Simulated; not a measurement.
# One slab under several functionals: rocksalt NbN (100), 3 layers

All-electron LAPW, scalar-relativistic, no spin–orbit coupling; no spin polarisation. Each functional has its own bulk lattice constant and relaxed 1×1 slab, with 16 to 20 Å of vacuum and a dipole correction.

```
functional  area (Å²)  γ (J/m²)  Φ (eV)  Δd12 (%)
       LDA       9.49      1.73    3.63      -0.3
       PBE       9.78      1.29       ?      -0.1
    r²SCAN       9.73         ?    3.13      -0.5
```

What belongs in the row "r²SCAN", column "γ (J/m²)"?

1.48.

Give the missing entry: row "PBE", column "Φ (eV)".

3.27.

Timing: 9 timed runs behind this took 28 s to 3.7 min of wall time each (median 99 s), on 2 threads of Arm Neoverse V2 or Intel Xeon 6975P-C (Granite Rapids). Shared hosts; development build.
